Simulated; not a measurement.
Input and command of a calculation (plane waves; scalar-relativistic PAW potentials unless the input names others):

```yaml
crystal:
  lattice:
    - [6.3469103387, 0.0, 0.0]
    - [-3.1734551694, 5.4965855889, 0.0]
    - [0.0, 0.0, 3.8647472008]
  atoms:
    - { symbol: Cd, position: [0.3333333333, 0.6666666667, 0.0] }
    - { symbol: Cd, position: [0.6666666667, 0.3333333333, 0.0] }
    - { symbol: P, position: [0.5, 0.0, 0.5] }
    - { symbol: P, position: [0.5, 0.5, 0.5] }
    - { symbol: P, position: [0.0, 0.5, 0.5] }
    - { symbol: Cl, position: [0.0, 0.0, 0.0] }
kpoints:
  mp_grid: { grid: [6, 6, 10] }
hamiltonian:
  xc: r2scan
scf:
  occupations: { method: gaussian, width: 0.1 }
output:
  forces: true
  eigenvalues: true
  stress: true
relax:
  adjacent_minimum: "off"
  f_tol: 0.01
  max_steps: 80
  cell: { stress_tol: 0.05 }
```

```bash
dft run input.yaml --threads 1 --pin off --max-ram 2560MiB --backend cpu --events-out ev --progress --plain --runs-dir out
```

Abridged log:
```
Pseudopotentials: kind: paw
Pseudopotential: Cd, paw, valence charge 20, recommended cutoff 500 eV (meta_gga)
Pseudopotential: P, paw, valence charge 5, recommended cutoff 500 eV (meta_gga)
Pseudopotential: Cl, paw, valence charge 7, recommended cutoff 500 eV (meta_gga)
Functional definition: r2SCAN
Crystal: 6 atoms, lattice volume = 134.827 Å³
Basis set: ecut = 500 eV, 3453 PW (Γ), exchange–correlation on 192×192×120 points (64 copies of the dense FFT grid, shifted against one another)
Bands: 38, of which v1, the nominal top of the filled ones, is band 31 counted from 1 (30 counted from 0)
Symmetry: 24 space group operations
Space group: P6/mmm (ITA 191), of the structure as read, at distance tolerance 5.1e-5 Å
k-points: 42 of 360
Initial density: superposition of atomic densities (neutral atoms: chi_scale 0, normalization atom), corrected by the library's trained network
Initial wavefunctions: pseudopotential atomic-orbital guess
Functional: x = r2scan, c = r2scan; τ floored in thin density (d = 2e-4 eV/Å³)
SCF iter   1: F=—  HF=-19894.353918 eV  |F-HF|=—  |Δ(HF+E_count)|=         —  Δρ=7.63e-3  dr2=8.49e-2  dr2_τ=2.23e-2  ethr=1.77e-3  ⟨swp⟩=9.0  Hψ=7839  notcnv=0  defer=1
SCF iter   2: F=—  HF=-19894.367680 eV  |F-HF|=—  |Δ(HF+E_count)|=   1.38e-2  Δρ=4.48e-3  dr2=2.33e-2  dr2_τ=1.31e-3  ethr=1.37e-4  ⟨swp⟩=2.0  Hψ=2434  notcnv=0  defer=47
SCF iter   3: F=—  HF=-19894.366749 eV  |F-HF|=—  |Δ(HF+E_count)|=   9.31e-4  Δρ=8.09e-4  dr2=1.06e-3  dr2_τ=9.45e-5  ethr=3.75e-5  ⟨swp⟩=2.0  Hψ=2201  notcnv=0  defer=47
SCF iter   4: F=—  HF=-19894.367034 eV  |F-HF|=—  |Δ(HF+E_count)|=   2.85e-4  Δρ=2.74e-4  dr2=9.98e-5  dr2_τ=7.47e-6  ethr=1.71e-6  ⟨swp⟩=2.0  Hψ=2144  notcnv=0  defer=47
SCF iter   5: F=—  HF=-19894.367130 eV  |F-HF|=—  |Δ(HF+E_count)|=   9.62e-5  Δρ=8.37e-5  dr2=1.88e-5  dr2_τ=1.46e-6  ethr=1.61e-7  ⟨swp⟩=2.0  Hψ=2481  notcnv=0  defer=47
SCF iter   6: F=—  HF=-19894.367136 eV  |F-HF|=—  |Δ(HF+E_count)|=   5.70e-6  Δρ=2.79e-5  dr2=8.95e-7  dr2_τ=9.07e-8  ethr=3.03e-8  ⟨swp⟩=2.0  Hψ=2480  notcnv=0  defer=47
SCF iter   7: F=—  HF=-19894.367136 eV  |F-HF|=—  |Δ(HF+E_count)|=   5.65e-7  Δρ=8.01e-6  dr2=1.16e-7  dr2_τ=2.93e-9  ethr=1.61e-10  ⟨swp⟩=11.9  Hψ=7807  notcnv=0
SCF iter   8: F=-19894.367136 eV  HF=-19894.367136 eV  |F-HF|=5.22e-9  |Δ(HF+E_count)|=   4.38e-8  Δρ=2.14e-6  dr2=1.56e-8  dr2_τ=1.21e-9  ethr=1.61e-10  ⟨swp⟩=4.5  Hψ=5382  notcnv=0
SCF 1 converged in 8 iterations: F = -19894.367136 eV  dr2 = 1.56e-8
relax step   1: F+E_penalty+E_count = -19894.36713627 eV  Δ(F+E_penalty+E_count) = +0.000e0 eV  max|allowed force component| = 3.701e-17 eV/Å  Δτ_max = 0.0000 Å  P = -1.237 GPa  Ω = 134.827 Å³  (8 SCF iters, dr2 threshold 1.00e-7 eV, accepted)
Crystal: 6 atoms, lattice volume = 130.433 Å³
Basis set: ecut = 500 eV, 3327 PW (Γ), exchange–correlation on 192×192×120 points (64 copies of the dense FFT grid, shifted against one another)
Initial density: handed on by an earlier stage of this run
Initial wavefunctions: those handed on with the density
   ...
SCF iter   3: F=—  HF=-19896.100627 eV  |F-HF|=—  |Δ(HF+E_count)|=   4.46e-6  Δρ=8.09e-5  dr2=5.88e-6  dr2_τ=3.11e-7  ethr=1.03e-7  ⟨swp⟩=2.0  Hψ=2627  notcnv=0
SCF iter   4: F=—  HF=-19896.100629 eV  |F-HF|=—  |Δ(HF+E_count)|=   1.78e-6  Δρ=4.15e-5  dr2=1.24e-6  dr2_τ=6.19e-8  ethr=9.48e-9  ⟨swp⟩=2.0  Hψ=2764  notcnv=0
SCF iter   5: F=-19896.100629 eV  HF=-19896.100629 eV  |F-HF|=1.99e-8  |Δ(HF+E_count)|=   2.26e-8  Δρ=9.70e-6  dr2=6.76e-8  dr2_τ=3.61e-9  ethr=9.68e-10  ⟨swp⟩=7.4  Hψ=6608  notcnv=0
SCF 11 converged in 5 iterations: F = -19896.100629 eV  dr2 = 6.76e-8
relax step  11: F+E_penalty+E_count = -19896.10062900 eV  Δ(F+E_penalty+E_count) = -1.372e-3 eV  max|allowed force component| = 1.234e-16 eV/Å  Δτ_max = 0.0000 Å  P = +0.033 GPa  Ω = 114.814 Å³  energy of the carried Pulay correction = -8.054e-5 eV  (5 SCF iters, dr2 threshold 6.00e-7 eV, accepted)
SCF iter   1: F=—  HF=-19896.100727 eV  |F-HF|=—  |Δ(HF+E_count)|=         —  Δρ=1.57e-5  dr2=8.58e-8  dr2_τ=2.48e-7  ethr=1.67e-7  ⟨swp⟩=4.0  Hψ=11272  notcnv=0
SCF iter   2: F=—  HF=-19896.100722 eV  |F-HF|=—  |Δ(HF+E_count)|=   5.46e-6  Δρ=6.40e-6  dr2=3.15e-8  dr2_τ=1.60e-9  ethr=1.38e-10  ⟨swp⟩=3.0  Hψ=3255  notcnv=0
SCF iter   3: F=—  HF=-19896.100722 eV  |F-HF|=—  |Δ(HF+E_count)|=   1.13e-8  Δρ=2.08e-6  dr2=3.07e-9  dr2_τ=2.34e-10  ethr=5.08e-11  ⟨swp⟩=2.0  Hψ=2866  notcnv=0
SCF iter   4: F=—  HF=-19896.100722 eV  |F-HF|=—  |Δ(HF+E_count)|=  4.00e-11  Δρ=4.06e-7  dr2=1.20e-10  dr2_τ=1.12e-11  ethr=4.95e-12  ⟨swp⟩=2.2  Hψ=2738  notcnv=0
SCF iter   5: F=-19896.100722 eV  HF=-19896.100722 eV  |F-HF|=1.09e-11  |Δ(HF+E_count)|=  1.06e-10  Δρ=7.17e-8  dr2=5.27e-12  dr2_τ=1.18e-13  ethr=1.00e-12  ⟨swp⟩=7.3  Hψ=6669  notcnv=0
SCF 12 converged in 5 iterations: F = -19896.100722 eV  dr2 = 5.27e-12
SCF converged after 5 iterations
Free energy (F): -19896.100722 eV
Harris-Foulkes:  -19896.100722 eV  (|F-HF|=1.09e-11)
Internal energy: -19896.071684 eV  (E = F + TS)
E sigma→0 (E₀):  -19896.086203 eV
Entropy (-TS):   -0.029037 eV (-4.840 meV/atom)
Fermi energy:    10.042789 eV
--- Forces (eV/Å), atoms counted from 1 ---
  atom   1  Cd     0.00000000     0.00000000     0.00000000
  atom   2  Cd     0.00000000     0.00000000     0.00000000
  atom   3  P      0.00000000     0.00000000     0.00000000
  atom   4  P      0.00000000     0.00000000     0.00000000
  atom   5  P      0.00000000     0.00000000     0.00000000
  atom   6  Cl     0.00000000     0.00000000     0.00000000
--- Stress (GPa, compression-positive) ---
        0.030769       0.000000       0.000000
        0.000000       0.030769       0.000000
        0.000000       0.000000       0.037291
  P = ⅓ Tr σ = 0.0329 GPa (0.329 kbar)
--- Relaxed structure (10 steps of the walk, 10 accepted, 2 SCFs on fresh bases) ---
  F+E_penalty+E_count = -19896.10072156 eV   max|allowed force component| = 5.551e-17 eV/Å   (the final SCF, on the basis selected at the relaxed cell)
  cell:  # Å, volume = 114.8141 Å³
    - [5.16256330, 0.0, 0.0]
    - [-2.58128165, 4.47091097, 0.0]
    - [0.0, 0.0, 4.97432072]
  atoms:
    - { symbol: Cd, position: [0.33333333, 0.66666666, 0.0] }
    - { symbol: Cd, position: [0.66666666, 0.33333333, 0.0] }
    - { symbol: P, position: [0.5, 0.0, 0.5] }
    - { symbol: P, position: [0.5, 0.5, 0.5] }
    - { symbol: P, position: [0.0, 0.49999999, 0.5] }
    - { symbol: Cl, position: [0.0, 0.0, 0.0] }
```

Apart from outputs and empty bands, the input differs from a reference run on usual settings in hamiltonian.xc: "pbe" → "r2scan"; basis.ecutwfc: 420 → not typed. The reference, at the same start, ended its own course with a relaxed volume of 19.54 Å³/atom, pressure 0.00 GPa, largest force 0.000 eV/Å, no gap on the mesh. This run converged in 80 SCF iterations over all its steps (reference: 84) with a total energy on another zero, a relaxed volume of 19.14 Å³/atom, pressure 0.03 GPa, largest force 0.000 eV/Å, no gap on the mesh.

The run took 5.5 min on 1 thread of Arm Neoverse V2 (shared host), peak memory 0.81 GiB.